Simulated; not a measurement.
AgAu:

```
Ag Au
1.0
     2.91800    0.00000    0.00000
     0.00000    2.91800    0.00000
     0.00000    0.00000    4.18952
Ag Au
1 1
Direct
  0.00000 0.00000 0.00000
  0.50000 0.50000 0.50000
```

The cell was built by a generator and needn't be a form met in nature.

```yaml
Program: an electronic-structure code
Task: relaxation of cell and atoms
Functional: B3LYP
Potentials_or_basis: built-in PAW
Cutoff: "420 eV (not typed: the program's choice for these potentials)"
k_mesh: 5 × 5 × 3
Occupations: fermi-dirac, width 0.05 eV
Spin: no spin polarisation
```

At the start: volume 17.84 Å³/atom.

**Question.** Where does the relaxation end?

**Answer.** It ends after 4 steps and the volume is 18.82 Å³/atom (+5.5 %); space group P4/mmm (No. 123, to 0.05 Å).

The path:
| step | energy change (eV) | largest force (eV/Å) | volume (Å³) |
| --- | --- | --- | --- |
| 1 | 0.0000 | 0.0000 | 35.67 |
| 2 | -0.0317 | 0.0000 | 37.78 |
| 3 | -0.0320 | 0.0000 | 37.64 |
| 4 | -0.0334 | 0.0000 | 37.64 |

Final structure:
```
Ag Au
1.0
     2.96977    0.00000    0.00000
     0.00000    2.96977    0.00000
     0.00000    0.00000    4.26834
Ag Au
1 1
Direct
  0.00000 0.00000 0.00000
  0.50000 0.50000 0.50000
```

Caveat: the k mesh is coarse (spacing up to 0.50 Å⁻¹), so the values aren't converged, least of all with exact exchange; the plane-wave basis is chosen anew once the cell has moved, so the energies of steps on either side of that aren't comparable; the PAW data sets come from PBE, with cores solved anew for the run's functional, which leaves a small shift of forces and pressure.

Timing: the B3LYP cell relaxation behind this (2 atoms in its input) took 2.3 min of wall time on one NVIDIA H100 GPU, with 2 threads of AMD EPYC 7R13 (Zen 3). The host was shared, so the time is rough. The program was a development build.
